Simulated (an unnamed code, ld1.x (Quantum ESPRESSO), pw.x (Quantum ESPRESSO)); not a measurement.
## germanium (Ge): does the ultrasoft potential hold in the solid?

ld1.x (Quantum ESPRESSO) 7.5 input, shortened:

```
&input
   title='Ge', zed=32., rel=1, dft='PBE', iswitch=3,
   config='[Ar] 3d10 4s2 4p2 4d-2'
 /
 &inputp
   pseudotype=3, tm=.true., lloc=-1, rcloc=1.40,
   nlcc=.false.
 /
5
4S  1  0   2.00   0.00  1.40  1.70  0.0
4S  1  0   0.00   1.00  1.40  1.70  0.0
4P  2  1   2.00   0.00  1.75  2.40  0.0
4P  2  1   0.00   2.90  1.75  2.40  0.0
4D  3  2  -2.00   0.20  1.50  2.05  0.0
 &test
   configts(1)='4s2 4p2'
 /
```

Atomic tests: cutoffs needed: 10 Ry and 15 Ry (the cutoffs (Ry, on a coarse ladder) from which the occupation-weighted sum of valence levels, in a spherical-Bessel basis at the reference potential, stays within 10 and 1 mRy of its value at 400 Ry); ghost test: no extra level below or beside the all-electron valence levels (s, p, d, f tested) (spherical-Bessel basis up to 400 Ry, 20 bohr box); largest excitation error: +70 meV (all-electron minus pseudo) for 4s1 4p0, out of 7 test configurations.

Crystal test: sc Ge in pw.x 7.5, no spin, 12³ k-points, Fermi–Dirac smearing 0.01 Ry, cutoffs 40/600 Ry. The reference is all-electron LAPW (unnamed code) with the same functional, mesh and smearing; V0 and B0 come from Birch–Murnaghan fits to the pressures at five volumes. Errors are pseudo minus all-electron; Δ is the rms difference of the E(V) curves that follow from these fits, minima aligned, over ±6 % about the mean V0. Mesh and smearing are coarse, so the numbers serve the comparison and aren't converged zero-temperature values; the lattice is a test structure that the element need not adopt.

```
V (Å³/atom)  P all-electron (GPa)  P pseudo (GPa)
     19.244                  2.78            2.46
     19.751                  0.86            0.55
     20.257                 -0.82           -1.10
     20.763                 -2.27           -2.55
     21.270                 -3.53           -3.80
```

All-electron: a0 = 2.714 Å (V0 = 20.00 Å³/atom), B0 = 66.0 GPa.

Pseudopotential: mean pressure error (GPa): -0.29; a0 (Å): 2.710; a0 error (%): -0.15; B0 error (%): +1.3; Δ (meV/atom): 1.3.

**Question.** At the middle volume, how do free energy and pressure move when the wave cutoff is lowered (ecutrho held at 600 Ry)?

**Answer.**

| cutoff (Ry) | shift of F (meV/atom) | shift of P (GPa) |
| --- | --- | --- |
| 18 | +7.4 | +0.03 |
| 24 | +4.0 | -0.06 |
| 32 | +0.4 | -0.00 |

The run at the middle volume (84 k-points, 6 iterations) took about 7 s on one core of a shared host (Neoverse-V1, 64 threads, 495 GiB, load 25).
